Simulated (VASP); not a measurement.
## VASP 6.6.1 run: BaO

INCAR

```
ISIF = 2
LREAL = .FALSE.
PREC = Accurate
ISMEAR = 0
METAGGA = MBJ
SIGMA = 0.01
NSW = 0
LASPH = .TRUE.
NELM = 120
LWAVE = .FALSE.
LCHARG = .FALSE.
EDIFF = 1E-5
ALGO = Normal
NBANDS = 32
ENCUT = 520
IBRION = -1
```

KPOINTS

```
KPOINTS created by Atomic Simulation Environment
0
Gamma
8 8 8
0 0 0
```

POSCAR

```
Ba O
 1.0000000000000000
     0.0000000000000000    2.7165038293000001    2.7165038293000001
     2.7165038293000001    0.0000000000000000    2.7165038293000001
     2.7165038293000001    2.7165038293000001    0.0000000000000000
 Ba  O
   1   1
Cartesian
  0.0000000000000000  0.0000000000000000  0.0000000000000000
  2.7165038292999997  2.7165038292999997  2.7165038292999997
```

The recommended PBE PAW datasets give the neutral cell 16 valence electrons.

Command

```
mpirun -np 1 vasp_std
```

OSZICAR

```
N       E                     dE             d eps       ncg     rms          rms(c)
DAV:   1     0.484317741608E+03    0.48432E+03   -0.68914E+03  1856   0.469E+02
DAV:   2     0.395742227842E+03   -0.88576E+02   -0.82494E+02  2344   0.138E+02
DAV:   3     0.392989950841E+03   -0.27523E+01   -0.27262E+01  2416   0.200E+01
DAV:   4     0.392978707961E+03   -0.11243E-01   -0.11242E-01  2072   0.144E+00
DAV:   5     0.392978683519E+03   -0.24441E-04   -0.24441E-04  2320   0.609E-02    0.907E+00
DAV:   6     0.393417344342E+03    0.43866E+00   -0.13942E+01  2440   0.198E+01    0.717E+00
DAV:   7     0.392861702933E+03   -0.55564E+00   -0.72920E-01  2128   0.803E+00    0.456E+00
DAV:   8     0.394588380867E+03    0.17267E+01   -0.35172E-01  2048   0.486E+00    0.279E+00
DAV:   9     0.395302646229E+03    0.71427E+00   -0.52598E-01  2072   0.411E+00    0.185E+00
DAV:  10     0.395742721970E+03    0.44008E+00   -0.36713E+00  1864   0.853E+00    0.139E+00
...
DAV: 112     0.398046596286E+03    0.69017E+01   -0.23502E+01  1880   0.345E+01    0.232E+00
DAV: 113     0.397319654286E+03   -0.72694E+00   -0.52186E+00  1856   0.127E+01    0.275E+00
DAV: 114     0.394780085827E+03   -0.25396E+01   -0.13269E+01  1888   0.187E+01    0.352E+00
DAV: 115     0.388776636188E+03   -0.60034E+01   -0.12958E+01  1976   0.154E+01    0.608E+00
DAV: 116     0.397432923936E+03    0.86563E+01   -0.44014E+01  1864   0.300E+01    0.198E+00
DAV: 117     0.395831913115E+03   -0.16010E+01   -0.53523E+00  1944   0.160E+01    0.319E+00
DAV: 118     0.397096781748E+03    0.12649E+01   -0.79097E+00  2112   0.155E+01    0.455E+00
DAV: 119     0.326312778902E+03   -0.70784E+02   -0.44051E+02  2312   0.115E+02    0.216E+01
DAV: 120     0.386112342512E+03    0.59800E+02   -0.53851E+02  1928   0.918E+01
   1 F= 0.38611234E+03 E0= 0.38611234E+03  d E =-.145505E-17
```

Standard output (part)

```
POSCAR found type information on POSCAR BaO
 POSCAR found :  2 types and       2 ions
 LDA part: xc-table for (None), standard interpolation
 POSCAR, INCAR and KPOINTS ok, starting setup
 WAVECAR not read
 entering main loop
|     The electronic self-consistency was not achieved in the given           |
|     number of steps (NELM). The forces and other quantities evaluated       |
|     might not be reliable so examine the results carefully. If you find     |
|     spurious results, we suggest increasing NELM, if you were close to      |
|     convergence or switching to a different ALGO or adjusting the           |
|     density mixing parameters otherwise.                                    |
```

It didn't converge.

The run took about 8.2 min on one core of a shared host (Intel Xeon Platinum 8488C) and held 0.2 GiB at most.
